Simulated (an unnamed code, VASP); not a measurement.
# Two plane-wave programs on InP

File INCAR:

```
SYSTEM = InP
  PREC = Accurate
  ENCUT = 520
  EDIFF = 1E-6
  ISMEAR = 0
  SIGMA = 0.02
  LREAL = .False.
  LASPH = .True.
  NELM = 100
  ALGO = Fast
  ISIF = 2
  LWAVE = .False.
  LCHARG = .False.
  LDIPOL = .True.
  IDIPOL = 3
  DIPOL = 0.5 0.5 0.500
  GGA = CA
  NBANDS = 16
```

KPOINTS

```
Automatic mesh
0
Gamma
  9 9 1
  0 0 0
```

The input POSCAR:

```
InP
1.0
    4.0790000000      0.0000000000      0.0000000000
   -2.0395000000      3.5325176220      0.0000000000
    0.0000000000      0.0000000000     28.0000000000
In P
1 1
Direct
    0.3333333333      0.6666666667      0.5153035714
    0.6666666667      0.3333333333      0.4846964286
```

Input for the unnamed code:

```yaml
crystal:
  lattice:
    - [4.079, 0.0, 0.0]
    - [-2.0395, 3.532517622, 0.0]
    - [0.0, 0.0, 28.0]
  atoms:
    - { symbol: In, position: [0.3333333333, 0.6666666667, 0.5153035714] }
    - { symbol: P, position: [0.6666666667, 0.3333333333, 0.4846964286] }
  periodic: [true, true, false]
basis:
  ecutwfc: 420
kpoints:
  mp_grid: { grid: [9, 9, 1] }
hamiltonian:
  xc: lda
scf:
  occupations: { method: gaussian, width: 0.02 }
output:
  forces: true
  stress: true
  eigenvalues: true
```

Alike in both runs: task single point; functional LDA; k mesh 9 × 9 × 1; occupations gaussian, width 0.02 eV; no spin polarisation.

```csv
,VASP,unnamed code
version,VASP 6.6.1,unnamed code
potentials or method,"VASP PAW LDA potentials, release 64 (In_d, P)","scalar-relativistic, plane waves, PAW"
plane-wave cutoff (eV),520,420
valence electrons in the cell,18,18
```

|  | VASP | unnamed code | unnamed code less VASP |
| --- | --- | --- | --- |
| gap on the k mesh at the Fermi level (eV) | 1.15 | 1.16 | +0.013 |
| least direct gap on the mesh (eV) | 1.31 | 1.30 | -0.008 |
| rms of the force components (eV/Å) | 0.588 | 0.582 | -0.0057 |

Atom by atom the forces differ by 0.006 eV/Å (rms over components).

Caveats: spin-orbit coupling is left out, which moves the levels of the heavy elements. Expect the measured gap to be larger: semilocal functionals such as LDA lack the derivative discontinuity.

How long it took:

- unnamed code: 6.3 s of wall time on 1 thread of an Arm Neoverse V2, started by `dft run input.yaml --threads 1 --pin off --max-ram 3072MiB --backend cpu --events-out ev --progress --plain --runs-dir out`.

Each run was timed once on a host shared with other jobs, which can slow it. A run may also have computed things that aren't shown. The unnamed code was a development build.
